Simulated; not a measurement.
# AgI (rocksalt type): the cost of one run

Computed with an electronic-structure code (DFT, PBEsol, PAW with the program's default frozen-core files, scalar-relativistic, unless a step's input says otherwise).

## 1. The system as given

The structure is cubic, space group Fm-3m (No. 225). The conventional cell has a = 5.600 Å, b = 5.600 Å, c = 5.600 Å, α = 90.00°, β = 90.00°, γ = 90.00°. Ag (site symmetry m-3m) is surrounded by 6 I at 2.80 Å. I (site symmetry m-3m) is surrounded by 6 Ag at 2.80 Å.

As a file:

```cif
data_structure
_symmetry_space_group_name_H-M 'P 1'
_symmetry_Int_Tables_number 1
_cell_length_a 3.9597
_cell_length_b 3.9597
_cell_length_c 3.9597
_cell_angle_alpha 60.000
_cell_angle_beta 60.000
_cell_angle_gamma 60.000
_cell_volume 43.90
loop_
_atom_site_label
_atom_site_type_symbol
_atom_site_fract_x
_atom_site_fract_y
_atom_site_fract_z
_atom_site_occupancy
Ag1 Ag 0.00000 0.00000 0.00000 1
I1 I 0.50000 0.50000 0.50000 1
```

Atoms are numbered in the order of the input: Ag1, I2.

## 2. Cell relaxed at zero pressure, PAW

Input file input.yaml:

```yaml
crystal:
  lattice:
    - [0.0, 2.7999256588, 2.7999256588]
    - [2.7999256588, 0.0, 2.7999256588]
    - [2.7999256588, 2.7999256588, 0.0]
  atoms:
    - { symbol: Ag, position: [0.0, 0.0, 0.0] }
    - { symbol: I, position: [0.5, 0.5, 0.5] }
kpoints:
  mp_grid: { grid: [12, 12, 12] }
scf:
  occupations: { method: fermi_dirac, width: 0.05 }
hamiltonian:
  xc: pbesol
  pseudopotentials: { kind: paw }
output:
  forces: true
  stress: true
relax:
  f_tol: 0.005
  max_steps: 40
  cell: {}
```

The run is started by

```console
$ dft run input.yaml --threads 2 --pin off --max-ram 5120MiB --backend cpu --events-out ev --progress --plain --runs-dir out
```

**Question.** How long does this run take on 2 threads of Arm Neoverse V1, shared host, and how much memory does it need?

About 11 s, with a peak of 0.38 GiB.
